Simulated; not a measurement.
A crystal relaxed with r2SCAN has space group I-4m2 (No. 119) and a = 3.869 Å, c = 16.402 Å.

| atom | site | x | y | z |
| --- | --- | --- | --- | --- |
| Xx | 4e | 0.5000 | 0.5000 | 0.3336 |
| P | 2d | 0.5000 | 0.0000 | 0.2500 |
| P | 4f | 0.0000 | 0.5000 | 0.0832 |
| Ga | 2b | 0.5000 | 0.5000 | 0.0000 |

The r2SCAN gap is indirect, 1.91 eV (Γ to X), below the direct gap of 2.17 eV at Γ. A second conduction valley, at M, lies only 23 meV higher, so their order isn't settled. The HSE06 gap is indirect, 2.27 eV (Γ to X), below the direct gap of 2.60 eV at Γ. A second conduction valley, at M, lies only 22 meV higher, so their order isn't settled. PBE gives an indirect gap of 1.60 eV, from Γ to X; the least direct gap is 1.85 eV at Γ. A second conduction valley, at M, lies only 21 meV higher, so their order isn't settled. Meshes: r2SCAN 10×10×10, HSE06 6×6×6, PBE 10×10×10. r2SCAN's ε∞ is 8.0 along x and y, 7.9 along z.

Q: Which element is Xx?
A. B
B. In
C. Al
D. Tl

A: C. Xx is Al: Al2GaP3 as one 6-atom ordering (I-4m2) on the zincblende lattice. Al is surrounded by 4 P at 2.37 Å; P is surrounded by 4 Al at 2.37 Å; P is surrounded by 2 Al at 2.37 Å and 2 Ga at 2.37 Å; Ga is surrounded by 4 P at 2.37 Å.

(Calculated; spin-unpolarised; the phase may be known or hypothetical.)

For a response run the program warns that the ground state's bands aren't all converged, so ε∞ carries an extra error.

Cost: 7 timed runs behind this (inputs of 6 atoms) took 15 s to 2.4 min of wall time each (median 49 s), on 2 threads of AMD EPYC 7R13 (Zen 3), plus one NVIDIA H100 GPU for 3 of the runs. For example: PBE band structure, 15 s on 2 threads; HSE06 single point, 73 s on one NVIDIA H100 GPU, with 2 threads. This isn't a like-for-like benchmark. The hosts were shared, and the program was a development build.
